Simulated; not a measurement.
MoC, one cell by several methods

```
Mo C
1.0
     0.00000    2.18393    2.18393
     2.18393    0.00000    2.18393
     2.18393    2.18393    0.00000
Mo C
1 1
Direct
  0.00000 0.00000 0.00000
  0.50397 0.50397 0.50397
```

Atoms are numbered in the order listed.

The cell was built from the rocksalt type and relaxed in the same program; it needn't be a known or the stable phase. The listed cell was then made from it by scaling, straining or moving an atom.

All numbers are computed: DFT, PBE, PAW with the program's default frozen-core files, scalar-relativistic; DFT, PBE, all-electron LAPW, scalar-relativistic.

For PAW: a Γ-centred 16×16×16 k mesh, Fermi–Dirac smearing of 0.08 eV, cutoff 420 eV, no spin polarisation. LAPW targets a basis error of 0.25 meV/atom. The runs share mesh, smearing and spin set-up. Plane-wave (PAW) pressures include the program's estimate of the Pulay term.

Stress and pressure are positive in compression.

The change that made this cell: atom 2 (C) moved by (0.0173, 0.0173, 0.0173) Å.

PAW results:

```tsv
quantity	PAW
pressure (GPa)	0.12
force on Mo1, x (eV/Å)	0.098
force on C2, x (eV/Å)	-0.098
```

Problem. What does full-potential LAPW give for the same quantities?

Solution. 
```
              quantity    LAPW
        pressure (GPa)    0.05
force on Mo1, x (eV/Å)   0.098
 force on C2, x (eV/Å)  -0.098
```

Of two timed runs behind this (inputs of 2 atoms), the shorter took 7.9 s of wall time and the longer 94 s, on one thread (processor not recorded). The program was a development build.
